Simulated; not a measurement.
Method: DFT PBE, scalar-relativistic, plane waves, PAW. Settings: cutoff 420 eV, Γ-centred meshes spaced at most about 0.3 Å⁻¹, and about 0.25 Å⁻¹ or finer for metals (2π included), Gaussian smearing. Collinear spin in cells that started with moments and kept them past the coarse steps, no spin elsewhere.

Temperature and zero-point effects are left out.

Compare these two cells of LiNiF4, each relaxed at this level.

1. (site moments Ni 1.5; F 0.3 (×4) μB)

```
CELL_PARAMETERS angstrom
0.00000 3.58758 3.58758
3.58758 0.00000 3.58758
3.58758 3.58758 0.00000
ATOMIC_POSITIONS crystal
Li 0.75000 0.75000 0.75000
Ni 0.25000 0.25000 0.25000
F 0.34372 0.88543 0.88543
F 0.88543 0.34372 0.88543
F 0.88543 0.88543 0.34372
F 0.88543 0.88543 0.88543
```

2. (site moments Ni 1.4; F -0.4 (×4) μB)

```
CELL_PARAMETERS angstrom
0.00000 3.23685 3.23685
3.23685 0.00000 3.23685
3.23685 3.23685 0.00000
ATOMIC_POSITIONS crystal
Li 0.50000 0.50000 0.50000
Ni 0.75000 0.75000 0.75000
F 0.12494 0.12494 0.12494
F 0.12494 0.12494 0.62519
F 0.62519 0.12494 0.12494
F 0.12494 0.62519 0.12494
```

Question: Which form is favoured at zero pressure, and by what margin per atom?

Answer: Cell 1 is lower, by 140 meV/atom. Cell 1 has space group F-43m (No. 216), 15.4 Å³/atom and no gap on its mesh; cell 2 has space group F-43m (No. 216), 11.3 Å³/atom and no gap. Counting F atoms around Li and Ni (those within 1.25 times the shortest such distance or 1.15 times the sum of covalent radii, 1.27 where that leaves under three; the shortest distance is added where it exceeds 1.18 times the sum of covalent radii), cell 1 has Li 4, Ni 12 from 3.0 Å and cell 2 has Li 12 from 2.7 Å, Ni 12 from 2.7 Å. Both come from invented guesses. A third cell relaxed alike, in P6/mmm, lies 0.31 eV/atom below the lower of the two.

Weakly bound directions are ill-defined at this level, which has no dispersion term (F-43m at 15.4 Å³/atom), and this can change margins and order among such cells. In such compounds of Ni a zero gap at this level may well be an artefact, since no Hubbard U is applied. The magnetic state reached may not be the lowest. Cells relaxed within their symmetry can be saddle points. Some structure types and database cells were kept out of the candidates from the start, so a known form may be missing.

Cost: 3 of the runs behind this (PBE cell relaxation; inputs of 6 atoms) took 4 to 7.5 min of wall time each, on one thread of Arm Neoverse N1. Launch command: `dft run input.yaml --threads 1 --pin off --max-ram 2560MiB --backend cpu --events-out ev --progress --plain --runs-dir out`. The hosts were shared, so the times are rough. The program was a development build.
